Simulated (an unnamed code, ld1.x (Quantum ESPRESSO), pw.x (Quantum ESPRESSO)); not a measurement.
## Equation-of-state test of one PAW potential (N)

ld1.x (Quantum ESPRESSO) 7.5 input, shortened:

```
&input
   title='N', zed=7., rel=1, dft='PBESOL', iswitch=3,
   config='[He] 2s2 2p3 3d-2'
 /
 &inputp
   pseudotype=3, lpaw=.true., tm=.true., lloc=-2, rcloc=1.95,
   nlcc=.true., new_core_ps=.true., rcore=0.85,
   which_augfun='PSQ', rmatch_augfun_nc=.true.
 /
6
2S  1  0   2.00   0.00  0.90  1.10  0.0
2S  1  0   0.00   0.55  0.90  1.10  0.0
2P  2  1   3.00   0.00  2.10  2.65  0.0
2P  2  1   0.00   0.25  2.10  2.65  0.0
3D  3  2  -2.00   0.10  1.85  2.35  0.0
3D  3  2  -2.00   2.45  1.85  2.35  0.0
 &test
   configts(1)='2s2 2p3'
 /
```

Atomic tests: cutoffs needed: 12 Ry and 18 Ry (the cutoffs (Ry, on a coarse ladder) from which the occupation-weighted sum of valence levels, in a spherical-Bessel basis at the reference potential, stays within 10 and 1 mRy of its value at 400 Ry); ghost test: no extra level below or beside the all-electron valence levels (s, p, d, f tested) (spherical-Bessel basis up to 400 Ry, 20 bohr box); configuration tests: 1 of 7 tests not solved or not reliable.

Crystal test: bcc N in pw.x 7.5, no spin, 18³ k-points, Fermi–Dirac smearing 0.01 Ry, cutoffs 40/480 Ry. The reference is all-electron LAPW (unnamed code) with the same functional, mesh and smearing; V0 and B0 come from Birch–Murnaghan fits to the pressures at five volumes. Errors are pseudo minus all-electron; Δ is the rms difference of the E(V) curves that follow from these fits, minima aligned, over ±6 % about the mean V0. Mesh and smearing are coarse, so the numbers serve the comparison and aren't converged zero-temperature values; the lattice is a test structure that the element need not adopt. Spin polarisation is left out.

```
V (Å³/atom)  P all-electron (GPa)  P pseudo (GPa)
      6.552                 11.27           88.69
      6.725                  4.87           72.23
      6.897                 -0.77           57.46
      7.069                 -5.74           44.27
      7.242                -10.12           32.58
```

All-electron: a0 = 2.395 Å (V0 = 6.87 Å³/atom), B0 = 214.6 GPa.

Pseudopotential: mean pressure error (GPa): +59.14. The pressure does not cross zero within the volumes sampled, so no fit is given. The largest radius (2.65 bohr) exceeds half the bond length (1.96 bohr), so the spheres overlap, which is one possible source of error among others. This is a poor potential for the solid. Atomic configuration tests: 1 of 7 tests not solved or not reliable.

Problem. At the middle volume, how do free energy and pressure move when the wave cutoff is lowered (ecutrho held at 480 Ry)?

Solution.

| cutoff (Ry) | shift of F (meV/atom) | shift of P (GPa) |
| --- | --- | --- |
| 18 | +39.4 | -7.00 |
| 24 | +10.4 | -0.04 |
| 32 | +2.6 | +0.21 |

The run at the middle volume (195 k-points, 8 iterations) took about 5.9 s on one core of a shared host (Neoverse-V1, 32 threads, 247 GiB, load 12).
